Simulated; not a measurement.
## EuN in the CsCl-type structure

Method: PBE, scalar-relativistic; collinear spin; PAW, 420 eV, 12×12×12 k-mesh, Gaussian smearing of 0.05 eV. The datasets are the program's generated set soft_2.

```yaml
crystal:
  lattice:
    - [3.07309, 0.00000, 0.00000]
    - [0.00000, 3.07309, 0.00000]
    - [0.00000, 0.00000, 3.07309]
  atoms:
    - { symbol: Eu, position: [0.00000, 0.00000, 0.00000] }
    - { symbol: N, position: [0.50000, 0.50000, 0.50000] }
```

The start was a prototype's sites filled with these elements. The Crystallography Open Database lists the compound in space group Fm-3m (rock salt), so this is a trial structure.

Magnetic state: ferromagnetic, site spin moments Eu 6.36; N -0.54 μB.

Cell and atoms are those of this level's equilibrium.

The cell has space group Pm-3m (read at 0.01 Å). In it the stress is -0.01, -0.01, -0.01, 0.00, 0.00, 0.00 GPa and the largest force component 0.000 eV/Å. Each change below starts from this cell, without further relaxation. Stress is in GPa, positive in compression, in the order xx, yy, zz, yz, xz, xy; energies are counted from the cell above and are free energies with the smearing's entropy, which match forces and stress in a metal.

Task: What happens when atom 2 (N) is moved by 0.20 Å along x?

Result: The energy changes by -2.9 meV per cell, and the force on it along the shift is -0.0171 eV/Å (−F/u = 0.09 eV/Å²). Stress: 1.16, 0.94, 0.94, 0.00, 0.00, 0.00. Spin moments: Eu 6.31; N -0.53 μB.
```
atom  Fx (eV/Å)     Fy     Fz
 Eu1      0.017  0.000  0.000
  N2     -0.017  0.000  0.000
```
In a harmonic crystal the energy would rise by −½F·u = ½ × 0.09 × 0.20² eV = 1.7 meV, so the response isn't harmonic at this size, the electronic state shifts or, in a metal, the mesh is too coarse for so small an energy.

Task: What happens when atom 2 (N) is moved by 0.08 Å along x?

Result: The energy changes by -1.2 meV per cell, and the force on it along the shift is 0.0259 eV/Å (−F/u = -0.32 eV/Å²). Stress: 0.16, 0.11, 0.11, 0.00, 0.00, 0.00.
| atom | Fx (eV/Å) | Fy | Fz |
| --- | --- | --- | --- |
| Eu1 | -0.026 | 0.000 | 0.000 |
| N2 | 0.026 | 0.000 | 0.000 |

Task: What stress follows from an engineering strain of 3 % in xz, atoms carried along?

Result: 0.05, 0.09, 0.05, 0.00, 0.61, 0.00 GPa; the energy changes by -1.6 meV per cell.
The stress changes with the wrong sign for a stable crystal (a clamped-atom constant of about -20 GPa), so the cell is unstable against this strain on this mesh; in a metal a finer mesh can change the sign.

Task: What stress follows from an engineering strain of 2 % in yz, atoms carried along?

Result: 0.03, 0.02, 0.02, 0.40, 0.00, 0.00 GPa; the energy changes by -0.7 meV per cell.
The stress changes with the wrong sign for a stable crystal (a clamped-atom constant of about -20 GPa), so the cell is unstable against this strain on this mesh; in a metal a finer mesh can change the sign.

Task: All atoms and the cell are disturbed at random:
```
CELL_PARAMETERS angstrom
3.05626 -0.03458 -0.01505
-0.03458 3.10448 0.00636
-0.01505 0.00636 3.05291
ATOMIC_POSITIONS crystal
Eu 0.02530 0.98490 0.95840
N 0.47470 0.51510 0.54160
```
Give the energy change, the stress and the forces.

Result: 3.7 meV per cell; stress 4.30, 0.02, 4.36, 0.69, -1.19, -0.75 GPa. Spin moments: Eu 6.24; N -0.50 μB.
```
atom  Fx (eV/Å)      Fy      Fz
 Eu1     -0.047   0.010   0.125
  N2      0.047  -0.010  -0.125
```

Task: All atoms and the cell are disturbed at random:
```xyz
2
Lattice="3.0578 0.0044 -0.0290 0.0044 3.0297 0.0465 -0.0290 0.0465 3.1322" Properties=species:S:1:pos:R:3 pbc="T T T"
Eu    0.0185   -0.0224   -0.0350
N     1.4982    1.5627    1.6098
```
Give the energy change, the stress and the forces.

Result: 10.4 meV per cell; stress 1.79, 4.17, -4.97, 0.65, -0.38, -0.01 GPa.
```tsv
atom	Fx (eV/Å)	Fy	Fz
Eu1	0.017	-0.023	-0.037
N2	-0.017	0.023	0.037
```

Without a U the 4f levels of Eu lie too near the Fermi level, so their share of the states there, and what hangs on it, is overstated. These numbers lack spin–orbit coupling. The run wasn't fully tested for a lower electronic state. Site moments are of spin, integrated over atomic spheres. A displaced or strained copy of the relaxed cell lay 1.5 meV/atom lower, so the structure isn't a true minimum at this level, unless the mesh, which matters in a metal, makes it so. For an f⁶ shell, the formal count of Eu here, Hund's rules give L = S = 3 and J = 0, a non-magnetic ion. Spin-polarised DFT, with or without U, favours a large spin moment instead, a known failure, so moments and magnetic energies here aren't predictions.

Run times: 7 timed runs behind this (inputs of 2 atoms) took 17 s to 2.2 min of wall time each (median 25 s), on 2 threads of Arm Neoverse V1. Launch command: `dft run input.yaml --threads 2 --pin off --max-ram 2662MiB --backend cpu --events-out ev --progress --plain --runs-dir out`. The hosts were shared, and the program was a development build.
